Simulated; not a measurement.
Put Hg2TeI in P-4m2 (No. 115): Hg on 2g; Te on 1a; I on 1c. The cell of Hg2TeI is invented: ordered mixture on the anion sites of zinc blende (occupants of the shared sites, in ratio, Te: 1, I: 1).

Level of theory: DFT PBE, scalar-relativistic, plane waves, PAW. Cutoff 420 eV, Γ-centred mesh, Gaussian smearing, no spin polarisation.

The zero of energy is the elements' standard structures at the same level; no fitted shifts are applied. The references include crystalline Hg.

Task: Give the relaxed lattice parameters and positions.

Result:

Space group P-4m2 (No. 115). a = 5.453 Å, b = 5.453 Å, c = 5.339 Å, α = 90.00°, β = 90.00°, γ = 90.00°
```tsv
atom	site	symmetry	x	y	z
Hg	2g	2mm.	0.5000	0.0000	0.8390
Te	1a	-4m2	0.0000	0.0000	0.0000
I	1c	-4m2	0.5000	0.5000	0.5000
```

Hg is surrounded by 2 Te at 2.86 Å and 2 I at 3.27 Å; Te is surrounded by 4 Hg at 2.86 Å; I has 4 Hg at 3.27 Å. Another local minimum with the same sites may exist.

Task: And its energy and gap?

Result: The formation energy is −0.10 eV/atom and the gap on the 8×8×10 mesh of the 4-atom cell is 0 eV (a metal). A negative formation energy is needed for stability but isn't enough: competing phases decide.

The last run used Gaussian smearing of 0.10 eV. These runs have no spin–orbit coupling, which can matter for Hg, I and Te. An odd number of electrons in the primitive cell allows no gap without spin; a larger cell or a magnetic state could open one. The cell is a metal run without spin; a magnetic state may lie lower. The reference forms of I and Te are held partly by dispersion forces, which this level lacks. A structure relaxed within its symmetry needn't be a true minimum.

Wall times with 4 atoms in the input, where recorded: PBE single point, 14 s; PBE cell relaxation (3 runs), 3.9 to 22 min each. They ran on one thread of Arm Neoverse N1. Launch command: `dft run input.yaml --threads 1 --pin off --max-ram 2560MiB --backend cpu --events-out ev --progress --plain --runs-dir out`. Each time covers all that its run computed. The hosts were shared with other jobs. The program was a development build.
